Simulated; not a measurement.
Two states of Eu2SeO2

```
O Se Eu
1.0
     4.15752   -0.09473    0.04545
    -2.16080    3.56595    0.09421
     0.07971    0.23681    7.18932
O Se Eu
2 1 2
Direct
  0.33359 0.65921 0.61705
  0.67931 0.34427 0.38130
  0.00004 0.00457 0.99779
  0.31572 0.66224 0.29413
  0.67422 0.32449 0.71244
```

Method: PBE, with U_eff = 2.27 eV on Eu f (all-electron-ortho-atomic projectors); PAW, plane waves to 420 eV, 5×5×3 (shifted by 0, 0.5, 0.5 steps) mesh, fermi-dirac occupations (width 0.1 eV), atoms fixed.

State A: Eu4 up, Eu5 down (collinear spin). State B: Eu4 up, Eu5 up (collinear spin).

**Question.** Compare the two self-consistent states.

**Answer.** State B is lower by 7.4 meV an atom at zero smearing; in free energy at this smearing B lies -6.3 meV an atom from A. So small a gap isn't resolved on this mesh where a state is a metal.

| state | free energy (meV/atom) | largest moment in a small sphere (μB) | net moment (μB/cell) | gap on mesh (eV) | pressure (GPa) | largest force (eV/Å) |
| --- | --- | --- | --- | --- | --- | --- |
| A | 6.3 | 6.14 | 0.01 | 0.06 (under the smearing) | -6.3 | 1.06 |
| B | 0.0 | 6.15 | 12.09 | metal | -6.2 | 1.04 |

Origin: a cell with some sites substituted, so it need not be a known compound. Caveats: another magnetic order, which this cell may not hold, can open a gap; the k mesh is coarse if the cell is a metal.

Time and hardware: of two timed runs behind this (inputs of 5 atoms), the shorter needed 1.9 min of wall time and the longer 2.3 min, on one thread (processor not recorded). The program was a development build.
